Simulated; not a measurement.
Level of theory: DFT PBE, scalar-relativistic, plane waves, PAW. Settings: cutoff 420 eV, Γ-centred meshes spaced at most about 0.3 Å⁻¹, and about 0.25 Å⁻¹ or finer for metals (2π included), Gaussian smearing. No spin polarisation.

All energies are static (0 K, no zero-point motion).

Two forms of Yb6Ir were relaxed alike.

A.

```yaml
crystal:
  lattice:
    - [0.00000, 4.70046, 4.70046]
    - [4.70046, 0.00000, 4.70046]
    - [4.70046, 4.70046, 0.00000]
  atoms:
    - { symbol: Yb, position: [0.50000, 0.50000, 0.00000] }
    - { symbol: Yb, position: [0.50000, 0.00000, 0.50000] }
    - { symbol: Yb, position: [0.00000, 0.00000, 0.50000] }
    - { symbol: Yb, position: [0.00000, 0.50000, 0.00000] }
    - { symbol: Yb, position: [0.00000, 0.50000, 0.50000] }
    - { symbol: Yb, position: [0.50000, 0.00000, 0.00000] }
    - { symbol: Ir, position: [0.00000, 0.00000, 0.00000] }
```

B.

```yaml
crystal:
  lattice:
    - [0.00000, 5.39604, 5.39604]
    - [5.39604, 0.00000, 5.39604]
    - [5.39604, 5.39604, 0.00000]
  atoms:
    - { symbol: Yb, position: [0.25256, 0.74744, 0.74744] }
    - { symbol: Yb, position: [0.74744, 0.25256, 0.25256] }
    - { symbol: Yb, position: [0.74744, 0.25256, 0.74744] }
    - { symbol: Yb, position: [0.25256, 0.74744, 0.25256] }
    - { symbol: Yb, position: [0.74744, 0.74744, 0.25256] }
    - { symbol: Yb, position: [0.25256, 0.25256, 0.74744] }
    - { symbol: Ir, position: [0.00000, 0.00000, 0.00000] }
```

Question: Which is lower in energy, and by how much?

Answer: They are level within the accuracy (6 meV/atom apart, with A the lower in these runs). A has space group Fm-3m (No. 225), 29.7 Å³/atom and no gap on its mesh; B has space group Fm-3m (No. 225), 44.9 Å³/atom and no gap. Counting all near atoms (those within 1.25 times the shortest distance at each site), A has Yb 10, Ir 12 and B has Yb 1, Ir 6. Even the lower one lies +0.14 eV/atom against the reference forms of the elements (uncorrected), so neither is stable at this level. In A, around Yb lie 2 Ir at 3.32 Å and 8 Yb at 3.32 Å; Ir has 12 Yb at 3.32 Å. In B, around Yb lie 1 Ir at 2.73 Å and 8 Yb at 3.78–3.85 Å; around Ir lie 6 Yb at 2.73 Å. Both come from invented guesses.

The k mesh leaves some 4 meV/atom of noise in the energy of each metallic cell. Spin–orbit coupling, which can matter for Ir, is left out. The 4f shell of Yb is treated without a Hubbard U. Cells relaxed within their symmetry can be saddle points.
